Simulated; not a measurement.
Theory: DFT PBE, scalar-relativistic, plane waves, PAW. All cells share a 420 eV cutoff and Γ-centred k meshes spaced at most about 0.3 Å⁻¹ (2π included). No spin polarisation in the final relaxations.

Temperature and zero-point effects are left out.

Two forms of GaBAs2 were relaxed alike.

1.

Space group P3m1 (No. 156). a = 3.706 Å, b = 3.706 Å, c = 6.239 Å, α = 90.00°, β = 90.00°, γ = 120.00°
| atom | site | symmetry | x | y | z |
| --- | --- | --- | --- | --- | --- |
| Ga | 1b | 3m. | 0.3333 | 0.6667 | 0.0037 |
| B | 1c | 3m. | 0.6667 | 0.3333 | 0.5045 |
| As | 1b | 3m. | 0.3333 | 0.6667 | 0.3993 |
| As | 1c | 3m. | 0.6667 | 0.3333 | 0.8405 |

2.

Space group R3m:H (No. 160). a = 3.726 Å, b = 3.726 Å, c = 18.583 Å, α = 90.00°, β = 90.00°, γ = 120.00°
```tsv
atom	site	symmetry	x	y	z
Ga	3a	3m	0.3333	0.6667	0.1675
B	3a	3m	0.0000	0.0000	0.0019
As	3a	3m	0.0000	0.0000	0.1137
As	3a	3m	0.3333	0.6667	0.3002
```

Question: Which form is favoured at zero pressure, and by what margin per atom?

Answer: Cell 2 is lower, by 15 meV/atom. Cell 1 has Ga and B ordered on wurtzite sites, space group P3m1 (No. 156), 18.5 Å³/atom and a gap of 0.06 eV on its mesh; cell 2 has Ga and B ordered on zinc blende sites, space group R3m (No. 160), 18.6 Å³/atom and a gap of 0.21 eV. Counting As atoms around B and Ga (those within 1.25 times the shortest such distance or 1.15 times the sum of covalent radii), cell 1 and cell 2 both have Ga 4, B 4. Even the lower one lies +0.04 eV/atom against the reference forms of the elements (uncorrected), so neither is stable at this level. Both come from invented guesses. A third cell relaxed alike, in P-4m2, lies 32 meV/atom below the lower of the two.

Kohn–Sham gaps at this level usually fall short of measured ones. Cells relaxed within their symmetry can be saddle points.

Cost: 3 of the runs behind this (PBE cell relaxation; inputs of 4 atoms) took 80 s to 2.6 min of wall time each, on one thread of Intel Xeon Platinum 8259CL (Skylake/Cascade Lake). Launch command: `dft run input.yaml --threads 1 --pin off --max-ram 2560MiB --backend cpu --events-out ev --progress --plain --runs-dir out`. The hosts were shared, so the times are rough. The program was a development build.
